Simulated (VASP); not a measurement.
CeO: single point with PBE+U

Crystal: CeO.

```xyz
4
Lattice="0.0000 1.4224 7.8608 -2.4637 0.0000 0.0000 0.0000 -1.4224 3.9304" Properties=species:S:1:pos:R:3 pbc="T T T"
Ce    0.0000    0.0000    5.8956
Ce   -1.2319   -0.7112    1.9652
O     0.0000    0.0000    0.0000
O    -1.2319    0.7112    3.9304
```

The cell comes from a database or a generator and needn't be the stable form of this composition.

```json
{
 "Program": "VASP 6.6.1",
 "Task": "single point",
 "Functional": "PBE",
 "Potentials or basis": "VASP PAW PBE potentials, release 64 (Ce, O)",
 "Cutoff": "520 eV",
 "k mesh": "5 × 8 × 9",
 "Occupations": "gaussian, width 0.05 eV",
 "Spin": "collinear spin, ferrimagnetic start",
 "Starting moments": "[1.0, -0.5, 0.0, 0.0] μB",
 "Hubbard terms": "Ce f U = 8 eV"
}
```

```json
{
  "Pressure": "179.4 GPa",
  "Band gap on the k mesh": "none (metal or under the smearing width)",
  "Net moment": "0.00 μB per cell",
  "Valence electrons inside the program's atomic spheres": "Ce 11.41; O 5.04"
}
```

Stress tensor (GPa, compression positive):
```
279.76   0.00   0.00
  0.00 279.14  -0.18
  0.00  -0.18 -20.64
```

Levels at points of the mesh, in eV from the Fermi level:
Spin up:
```csv
k point,band 15,band 16,band 17,band 18,band 19,band 20,band 21,band 22
"(0.00, 0.00, 0.00)",-2.01,-1.67,-1.41,-0.51,-0.51,0.52,2.01,2.13
"(0.00, 0.50, 0.00)",-2.49,-2.49,0.48,0.50,1.08,1.08,1.40,1.40
```
Spin down:
```tsv
k point	band 16	band 17	band 18	band 19	band 20	band 21
(0.00, 0.00, 0.00)	-1.67	-1.41	-0.51	-0.51	0.52	1.70
(0.00, 0.50, 0.00)	-2.49	0.48	0.50	1.08	1.08	1.39
```

Eigenvalues of the final occupation matrices:
```
    site  spin  trace                         eigenvalues
site 1 f     1   0.63  0.03 0.03 0.03 0.07 0.07 0.07 0.33
site 1 f     2   0.63  0.03 0.03 0.03 0.07 0.07 0.07 0.33
site 2 f     1   0.63  0.03 0.03 0.03 0.07 0.07 0.07 0.33
site 2 f     2   0.63  0.03 0.03 0.03 0.07 0.07 0.07 0.33
```

Wall time 14 min on 1 thread of Intel(R) Xeon(R) Platinum 8559C (Emerald Rapids) (shared host), peak memory 0.36 GiB.

Caveat: the magnetic or orbital state may not be the lowest; the pressure on the cell as given is tens of GPa; spin-orbit coupling is left out, which moves the levels of the heavy elements. The state reached can hang on the start; a lower one may exist.
